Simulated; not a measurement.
These are results of an electronic-structure code, DFT PBE, scalar-relativistic, plane waves, PAW, not measurements. Settings: cutoff 420 eV, Γ-centred meshes spaced at most about 0.3 Å⁻¹, and about 0.25 Å⁻¹ or finer for metals (2π included), Gaussian smearing. Cells run with spin keep no moment; the others have no spin polarisation.

Temperature and zero-point effects are left out.

Two forms of NbGaNiP3 were relaxed alike.

A.

```cif
data_structure
_symmetry_space_group_name_H-M 'Cmmm'
_symmetry_Int_Tables_number 65
_cell_length_a 5.1835
_cell_length_b 9.1893
_cell_length_c 4.8830
_cell_angle_alpha 90.000
_cell_angle_beta 90.000
_cell_angle_gamma 90.000
_cell_volume 232.59
loop_
_atom_site_label
_atom_site_type_symbol
_atom_site_symmetry_multiplicity
_atom_site_Wyckoff_symbol
_atom_site_fract_x
_atom_site_fract_y
_atom_site_fract_z
_atom_site_occupancy
Nb1 Nb 2 c 0.50000 0.00000 0.50000 1
Ga1 Ga 2 a 0.00000 0.00000 0.00000 1
Ni1 Ni 2 d 0.00000 0.00000 0.50000 1
P1 P 4 j 0.00000 0.22936 0.50000 1
P2 P 2 b 0.50000 0.00000 0.00000 1
```

B.

```cif
data_structure
_symmetry_space_group_name_H-M 'P3m1'
_symmetry_Int_Tables_number 156
_cell_length_a 3.3445
_cell_length_b 3.3445
_cell_length_c 9.7931
_cell_angle_alpha 90.000
_cell_angle_beta 90.000
_cell_angle_gamma 120.000
_cell_volume 94.86
loop_
_atom_site_label
_atom_site_type_symbol
_atom_site_symmetry_multiplicity
_atom_site_Wyckoff_symbol
_atom_site_fract_x
_atom_site_fract_y
_atom_site_fract_z
_atom_site_occupancy
Nb1 Nb 1 a 0.00000 0.00000 0.61221 1
Ga1 Ga 1 a 0.00000 0.00000 0.94439 1
Ni1 Ni 1 c 0.66667 0.33333 0.78627 1
P1 P 1 b 0.33333 0.66667 0.14441 1
P2 P 1 a 0.00000 0.00000 0.28326 1
P3 P 1 c 0.66667 0.33333 0.44698 1
```

Task: Which is lower in energy, and by how much?

Result: B is lower, by 107 meV/atom. A has space group Cmmm (No. 65), 19.4 Å³/atom and no gap on its mesh; B has space group P3m1 (No. 156), 15.8 Å³/atom and no gap. Counting P atoms around Ga, Nb and Ni (those within 1.25 times the shortest such distance or 1.15 times the sum of covalent radii; a plus sign parts nearer from farther groups; the shortest distance is added where it is long for a bond), A has Nb 4, Ga 2+4, Ni 2 and B has Nb 3, Ga 3+1 from 2.8 Å, Ni 1+3 from 3.3 Å. B holds P–P nets (shortest 2.36 Å); in A the shortest P–P distance is 2.62 Å, near bonding range too. The denser one is the lower, and pressure would at first widen the difference. In A, around Nb lie 4 P at 2.44–2.49 Å and 2 Ni at 2.59 Å; Ga is surrounded by 2 Ni at 2.44 Å, 2 P at 2.59 Å and 4 P at 3.23 Å; Ni has 2 P at 2.11 Å, 2 Ga at 2.44 Å and 2 Nb at 2.59 Å; P on a site of symmetry m2m is surrounded by 1 Ni at 2.11 Å, 1 Nb at 2.49 Å and 2 P at 2.62 Å; 1 more site not described. In B, Nb has 3 P at 2.52 Å and 3 Ni at 2.58 Å; Ga has 3 Ni at 2.48 Å, 3 P at 2.75 Å, 1 Nb at 3.25 Å and 1 P at 3.32 Å; Ni is surrounded by 3 Ga at 2.48 Å and 3 Nb at 2.58 Å; around P on its first site lie 3 P at 2.36 Å and 3 Ga at 2.75 Å; 2 more sites not described. Both come from invented guesses. The lowest form computed isn't among them: it has space group P-6m2 (No. 187), 16.1 Å³/atom and lies 72 meV/atom below the best shown.

A magnetic state wasn't ruled out in cells without spin, among them P3m1. Cells relaxed within their symmetry can be saddle points. Some candidate types were left out of the draw beforehand, so a known form may be missing.
